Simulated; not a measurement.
## Notes on a calculation: antiNiAs-structured YSb

The computed numbers are results of PBE, scalar-relativistic (no spin polarisation) in a plane-wave PAW code at 420 eV, Γ-centred 8×8×6 mesh, 0.05 eV Gaussian smearing. The datasets are the program's generated set soft_2.

The start was a prototype's sites filled with these elements. The Crystallography Open Database lists the compound in space group Fm-3m (rock salt), so this is a trial structure.

Starting cell:

```xyz
4
Lattice="4.5970 0.0000 0.0000 -2.2985 3.9812 0.0000 0.0000 0.0000 6.4072" Properties=species:S:1:pos:R:3 pbc="T T T"
Y     0.0000    2.6541    1.6018
Y     2.2985    1.3271    4.8054
Sb    0.0000    0.0000    0.0000
Sb    0.0000    0.0000    3.2036
```

The steps in volume:

```csv
run,level,k-mesh,kind,V (Å³/atom),P (GPa),E − E(final) (meV/atom),gap on the mesh (eV)
1,PBE,8×8×6,cell and atoms relaxed,29.77,0.0,0.0,metal
```

The cell is relaxed to zero pressure at this level.

The final structure (symmetry read at 0.01 Å). It takes space group P6_3/mmc (No. 194, hexagonal). Conventional cell: a = 4.433 Å, b = 4.433 Å, c = 6.999 Å, α = 90.00°, β = 90.00°, γ = 120.00°. Y (site symmetry -6m2) is surrounded by 6 Sb at 3.10 Å. Around Sb (site symmetry -3m) lie 6 Y at 3.10 Å and 2 Sb at 3.50 Å. (Shells end 15 % past the nearest neighbour.)

| atom | site | symmetry | x | y | z |
| --- | --- | --- | --- | --- | --- |
| Y | 2c | -6m2 | 0.3333 | 0.6667 | 0.2500 |
| Sb | 2a | -3m. | 0.0000 | 0.0000 | 0.0000 |

- At the final geometry the gap, band path included, is zero (metallic).
- The equation of state gives B0 = 53 GPa.
- Against the elements' standard states, run alike and uncorrected, the formation energy is -1.02 eV/atom.
- The runs in the table took roughly 1.9 core-minutes.

**What lies behind the numbers.**

Formal charges Y³⁺, Sb³⁻ balance and leave closed shells on every ion, yet the run finds no gap: the anions' valence bands overlap the cations' empty bands by 0.5 eV on the mesh. A better functional would shrink the overlap, but with one this large it would likely leave a semimetal or metal.

Bader charges against formal ones: Y +1.55 (+3), Sb −1.55 (−3). The cations give up 52 % of the formal charge; Bader charges stay under formal ones because the anions' density reaches into the cations' basins, the more so the higher the formal charge and the softer the anion.

Spin–orbit coupling, which matters for such heavy elements, is left out.

Hardware used for the timed run behind this: 2 threads of Arm Neoverse V2. The host was shared with other jobs. The program was a development build.
